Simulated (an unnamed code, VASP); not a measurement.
# One calculation of Pt, two programs

Contents of INCAR:

```
SYSTEM = Pt
PREC     = Accurate       ! precision mode
ENCUT    = 600            ! plane-wave cutoff, eV
EDIFF    = 1E-7           ! SCF threshold, eV
ISMEAR   = 0              ! smearing method
SIGMA    = 0.1            ! smearing width, eV
LREAL    = .FALSE.        ! projectors in reciprocal space
LASPH    = .TRUE.         ! aspherical terms in the spheres
NELM     = 100            ! most SCF steps
ALGO     = Normal         ! electronic algorithm
ISIF     = 3              ! what is computed and relaxed
LWAVE    = .FALSE.        ! write WAVECAR
LCHARG   = .FALSE.        ! write CHGCAR
GGA      = PE             ! functional
IBRION   = 2              ! ionic algorithm
NSW      = 90             ! ionic steps
EDIFFG   = -0.04          ! ionic threshold
```

Contents of KPOINTS:

```
Automatic mesh
0
G
  6 6 6
  0 0 0
```

Contents of POSCAR:

```
Pt
1.0
    3.7440179766      0.0000000000      0.0000000000
   -1.8720089883      3.2424146800      0.0000000000
    0.0000000000      0.0000000000      3.2542249029
Pt
2
Direct
    0.3333333333      0.6666666667      0.4623500000
    0.6666666667      0.3333333333      0.5376500000
```

Input for the unnamed code:

```yaml
crystal:
  lattice:
    - [3.7440179766, 0.0, 0.0]
    - [-1.8720089883, 3.24241468, 0.0]
    - [0.0, 0.0, 3.2542249029]
  atoms:
    - { symbol: Pt, position: [0.3333333333, 0.6666666667, 0.46235] }
    - { symbol: Pt, position: [0.6666666667, 0.3333333333, 0.53765] }
basis:
  ecutwfc: 420
kpoints:
  mp_grid: { grid: [6, 6, 6] }
hamiltonian:
  xc: pbe
scf:
  occupations: { method: gaussian, width: 0.1 }
  lower_state_search: "off"
output:
  forces: true
  stress: true
  eigenvalues: true
relax:
  adjacent_minimum: "off"
  f_tol: 0.04
  max_steps: 70
  cell: { stress_tol: 0.4 }
```

Alike in both runs: task relaxation of cell and atoms; functional PBE; k mesh 6 × 6 × 6; occupations gaussian, width 0.1 eV; no spin polarisation.

|  | VASP | unnamed code |
| --- | --- | --- |
| version | VASP 6.6.1 | unnamed code |
| potentials or method | VASP PAW PBE potentials, release 64 (Pt) | scalar-relativistic, plane waves, PAW |
| plane-wave cutoff (eV) | 600 | 420 |
| valence electrons in the cell | 20 | 36 |

|  | VASP | unnamed code | unnamed code less VASP |
| --- | --- | --- | --- |
| gap on the k mesh at the Fermi level, each at its own relaxed structure (eV) | none | none | - |
| relaxed volume (Å³/atom) | 21.82 | 18.72 | -3.098 |
| relaxed cell length with the largest relative difference (Å) | 4.374 | 3.889 | -0.4850 |
| energy change over the relaxation (meV/atom) | -2069 | -2418 | -348.3 |

A gap of «none» marks a metal or a gap that the smearing closes. One of these differences is far larger than is usual between the two programs; its cause wasn't traced. The two sets of potentials don't hold the same shells in valence.

The runs have no spin-orbit coupling, so splittings on Pt are missing.
